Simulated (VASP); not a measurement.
Wanted: the native input for a VASP 6.6.1 run.

```
Task                   : relaxation of the atoms
Functional             : PBE
Potentials or basis    : VASP PAW PBE potentials, release 64 (Sr_sv, O)
Cutoff                 : 520 eV
k mesh                 : 7 × 7 × 1
Occupations            : gaussian, width 0.03 eV
Spin                   : no spin polarisation
Dipole correction      : yes
Further INCAR settings : ALGO = Fast; EDIFF = 1e-06; IBRION = 2; EDIFFG = -0.01; NSW = 90
```

The structure of SrO lies in POSCAR:

```
SrO
1.0
    3.6274578000      0.0000000000      0.0000000000
    0.0000000000      3.6274578000      0.0000000000
    0.0000000000      0.0000000000     21.6950000000
Sr O
4 4
Direct
    0.0000000000      0.0000000000      0.3226549900
    0.5000000000      0.5000000000      0.4408850000
    1.0000000000      1.0000000000      0.5591150000
    0.5000000000      0.5000000000      0.6773450100
    0.5000000000      0.5000000000      0.3226549900
    0.0000000000      1.0000000000      0.4408850000
    0.5000000000      0.5000000000      0.5591150000
    0.0000000000      1.0000000000      0.6773450100
```

The cell was built by a generator and needn't be a form met in nature.

The input as run:

INCAR

```
SYSTEM = SrO
ALGO     = Fast           ! electronic algorithm
DIPOL    = 0.5 0.5 0.500
EDIFF    = 1E-6           ! SCF threshold, eV
EDIFFG   = -0.01          ! ionic threshold
ENCUT    = 520            ! plane-wave cutoff, eV
GGA      = PE             ! functional
IBRION   = 2              ! ionic algorithm
IDIPOL   = 3            
ISIF     = 2              ! what is computed and relaxed
ISMEAR   = 0              ! smearing method
KPAR     = 2            
LASPH    = .TRUE.         ! aspherical terms in the spheres
LCHARG   = .FALSE.        ! write CHGCAR
LDIPOL   = .TRUE.       
LREAL    = .FALSE.        ! projectors in reciprocal space
LWAVE    = .FALSE.        ! write WAVECAR
NELM     = 120            ! most SCF steps
NSW      = 90             ! ionic steps
PREC     = Accurate       ! precision mode
SIGMA    = 0.03           ! smearing width, eV
```

KPOINTS

```
k-points
0
G
  7 7 1
  0 0 0
```

Potentials or basis: VASP PAW PBE potentials, release 64 (Sr_sv, O).

Command:

```sh
$ cat potpaw_PBE.64/Sr_sv/POTCAR potpaw_PBE.64/O/POTCAR > POTCAR
$ mpirun -np 2 vasp_std > vasp.out
```

Results of the run:

```json
{"Energy gained by relaxing": "4.8 meV/atom", "Ionic steps": "13", "Largest force after relaxing": "0.004 eV/Å", "Band gap on the k mesh": "2.33 eV, direct"}
```

Run time: 26 min on 2 MPI ranks on Intel(R) Xeon(R) Platinum 8175M CPU @ 2.50GHz (Skylake/Cascade Lake), on a shared host, peak memory 0.41 GiB a rank.
